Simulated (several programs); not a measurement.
K₂Te (antifluorite) from semi-empirical methods to plane-wave DFT

Measured values to be reproduced:
- volume: 45.41 Å³ an atom (from the lattice constants; cubic lattice constant; a printed reference work on crystal structures of fluorite and antifluorite compounds)

K₂Te in the antifluorite structure, relaxed with r2SCAN in the unnamed code, was computed with several methods. It is cubic, Fm-3m (No. 225); conventional cell a = 8.182 Å, 45.64 Å³ an atom. Te is surrounded by 8 K at 3.54 Å; K is surrounded by 4 Te at 3.54 Å. No spin polarisation and no zero-point or thermal motion.

```
Te K
1.0
     0.00000    4.09087    4.09087
     4.09087    0.00000    4.09087
     4.09087    4.09087    0.00000
Te K
1 2
Cartesian
  0.0000 0.0000 0.0000
  2.0454 2.0454 2.0454
  6.1363 6.1363 6.1363
```

Gaps and times are for a single point on this cell; volume and bulk modulus come from each method's own relaxation or energy curve at fixed shape. Times are rough, from shared hosts (Arm Neoverse V2; Intel Xeon Platinum 8175M CPU @ 2.50GHz). A dagger marks a closed or tiny gap in a crystal that DFT finds insulating: a failure of the method or a wrong SCF state. PM6 (MOPAC), PM7 (MOPAC), GFN1-xTB (tblite), GFN2-xTB (tblite) treat a cluster of cells at its zone centre, which samples few k points: where these miss a band edge, the gap comes out too large for that reason alone. Gaps from k meshes are read at a limited set of points (mesh, symmetry points, PBE's band edges), so each method's own least gap may be somewhat smaller. xTB and the PM methods were fitted mostly to molecules, and can miss a solid's gap by electronvolts. Minimal bases can be far off for gaps. Times of the plane-wave ladder aren't listed, since it ran on unlike processors and cards. GLLB-SC's gap includes the derivative discontinuity. G0W0 is at finite bands, cutoff and mesh. d marks a direct gap, i an indirect one (no mark: not told apart), a dash a value that wasn't computed or didn't pass its checks.

```tsv
method	kind	gap (eV)	own volume (Å³/atom)	bulk modulus (GPa)	atoms computed	processor time
PM7 (MOPAC)	semi-empirical	7.51	–	–	cluster	–
PM6 (MOPAC)	semi-empirical	6.36	–	–	cluster	–
GFN1-xTB (tblite)	tight binding	0.00†	–	–	cluster	–
light PBE (260 eV and a coarse mesh)	light plane-wave	2.15 i	–	–	3	0.78 s
GFN2-xTB (tblite)	tight binding	0.00†	–	–	cluster	–
PBE	semilocal	2.18 i	46.45	13	3	–
r2SCAN	semilocal	2.59 i	45.64	14	3	–
PBE/SZV (CP2K)	small basis	0.98 d	48.34	14	3	–
PBE/single zeta (GPAW)	small basis	1.66 d	–	–	3	–
PBE/DZVP (CP2K)	small basis	2.14 i	47.26	13	3	–
GLLB-SC (GPAW)	model potential	5.30	–	–	3	–
G0W0@PBE (210 eV screening cutoff)	many-body	3.61	–	–	3	–
```

Against r2SCAN (2.59 eV) and with closed or daggered gaps left aside, the nearest gap at the points sampled is that of PBE (-0.41 eV) and the farthest that of PM7 (MOPAC) (+4.92 eV). r2SCAN is only a yardstick of convenience: semilocal gaps usually lie below measured ones, which GLLB-SC and hybrids aim to mend.

Volumes against r2SCAN's: PBE +1.8 %, PBE/SZV (CP2K) +5.9 %, PBE/DZVP (CP2K) +3.5 %.

Comparison with experiment:
- Volume, measured 45.41 Å³ an atom: PBE +2.3 %, r2SCAN +0.5 %, PBE/SZV (CP2K) +6.4 %, PBE/DZVP (CP2K) +4.1 %.
The calculations are for a static lattice; samples hold vibrations, temperature and, in optical gaps, excitons. A measured value is shown where most reports agree with it, and only for the quantities listed.

No spin-orbit coupling is included; it can move band edges with weight on the heavy atoms by tenths of an eV.
